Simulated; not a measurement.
**Band table of BAs (rocksalt type)**

```yaml
crystal:
  lattice:
    - [0.00000, 2.25425, 2.25425]
    - [2.25425, 0.00000, 2.25425]
    - [2.25425, 2.25425, 0.00000]
  atoms:
    - { symbol: B, position: [0.00000, 0.00000, 0.00000] }
    - { symbol: As, position: [0.50000, 0.50000, 0.50000] }
```

The cell comes from a relaxation on PAW files under the same functional, begun from a prototype that needn't be the stable phase.

Level of theory: DFT with r²SCAN, scalar-relativistic, in the program; a Γ-centred 15×15×15 k mesh, Fermi–Dirac smearing of 0.05 eV, no spin polarisation. LAPW: all electrons, basis error target 1 meV/atom.

This run: volume at 0.94 of the series' base cell.

Path points, in fractions of the reciprocal vectors: Γ (0.000, 0.000, 0.000), X (0.500, 0.000, 0.500), U (0.625, 0.250, 0.625), K (0.375, 0.375, 0.750), L (0.500, 0.500, 0.500), W (0.500, 0.250, 0.750). The distance column jumps between branches of the path. Levels in eV from the Fermi level; bands 11 to 16, counted from the lowest band of the run. The gap is zero, the pressure 9.58 GPa.

```
# k(1/Å) point b11 b12 b13 b14 b15 b16
0.000 Γ -17.48 -0.08 -0.08 -0.08 4.82 8.65
0.174 - -17.37 -0.39 -0.36 -0.36 5.22 7.29
0.348 - -17.04 -1.08 -1.04 -1.04 4.38 6.69
0.523 - -16.49 -1.87 -1.87 -1.87 1.75 6.63
0.697 - -15.72 -2.70 -2.67 -2.67 -0.74 5.67
0.871 - -14.74 -4.02 -3.36 -3.36 -2.44 4.90
1.045 - -13.57 -6.01 -3.87 -3.87 -3.10 4.35
1.219 - -12.31 -7.87 -4.18 -4.18 -3.41 4.02
1.394 X -11.51 -8.87 -4.29 -4.29 -3.50 3.90
1.455 - -11.50 -8.86 -4.62 -4.27 -3.21 3.98
1.517 - -11.47 -8.82 -5.18 -4.23 -2.73 4.19
1.578 - -11.43 -8.75 -5.78 -4.15 -2.27 4.54
1.640 - -11.38 -8.65 -6.39 -4.04 -1.85 5.02
1.702 - -11.33 -8.53 -6.98 -3.90 -1.47 5.62
1.763 - -11.28 -8.38 -7.53 -3.73 -1.12 6.31
1.825 - -11.25 -8.20 -8.02 -3.53 -0.79 7.09
1.886 U -11.28 -8.42 -8.00 -3.30 -0.48 7.91
2.740 K -11.28 -8.42 -8.00 -3.30 -0.48 7.91
2.925 - -11.95 -8.77 -7.23 -2.42 0.43 6.46
3.109 - -13.19 -8.12 -6.26 -1.28 1.41 4.80
3.294 - -14.44 -7.01 -5.10 0.11 2.52 3.36
3.479 - -15.51 -5.63 -3.81 1.62 2.29 3.75
3.664 - -16.37 -4.05 -2.48 1.14 3.66 5.02
3.848 - -16.99 -2.37 -1.27 0.47 5.66 5.70
4.033 - -17.36 -0.82 -0.40 0.05 5.22 7.61
4.218 Γ -17.48 -0.08 -0.08 -0.08 4.82 8.65
4.369 - -17.40 -0.69 -0.09 -0.09 5.10 8.15
4.520 - -17.15 -2.10 -0.11 -0.11 5.50 7.07
4.671 - -16.74 -3.80 -0.11 -0.11 5.60 5.86
4.821 - -16.17 -5.55 -0.06 -0.06 4.69 4.69
4.972 - -15.44 -7.26 0.08 0.08 3.62 3.62
5.123 - -14.59 -8.84 0.33 0.33 2.69 2.69
5.274 - -13.68 -10.19 0.69 0.69 1.90 1.90
5.425 L -13.15 -10.87 1.06 1.06 1.40 1.40
5.548 - -13.10 -10.82 0.07 0.12 1.92 2.13
5.671 - -12.95 -10.65 -1.28 -1.06 2.26 2.78
5.794 - -12.69 -10.39 -2.66 -2.26 2.52 3.28
5.918 - -12.34 -10.01 -3.97 -3.44 2.78 3.71
6.041 - -11.93 -9.53 -5.16 -4.55 3.04 4.11
6.164 - -11.47 -8.96 -6.17 -5.60 3.29 4.48
6.287 - -11.08 -8.30 -6.90 -6.54 3.47 4.75
6.410 W -10.91 -7.75 -7.18 -7.18 3.53 4.85
6.497 - -10.94 -7.67 -7.56 -6.76 2.86 5.55
6.585 - -11.03 -7.90 -7.43 -6.32 1.82 6.67
6.672 - -11.14 -8.19 -7.07 -5.86 0.77 6.86
6.759 - -11.25 -8.44 -6.60 -5.40 -0.24 5.91
6.846 - -11.36 -8.63 -6.04 -4.98 -1.22 5.09
6.933 - -11.44 -8.76 -5.42 -4.62 -2.14 4.46
7.020 - -11.49 -8.85 -4.76 -4.38 -2.98 4.05
7.107 X -11.51 -8.87 -4.29 -4.29 -3.50 3.90
```

Timing: the run behind this (2 atoms in its input) needed 20 s of wall time on one thread of Arm Neoverse V1, with a peak memory of 0.39 GiB. Launch command: `dft run input.yaml --threads 1 --pin off --max-ram 2048MiB --backend cpu --events-out ev --progress --plain --runs-dir out`. The host was shared with other jobs. The program was a development build.
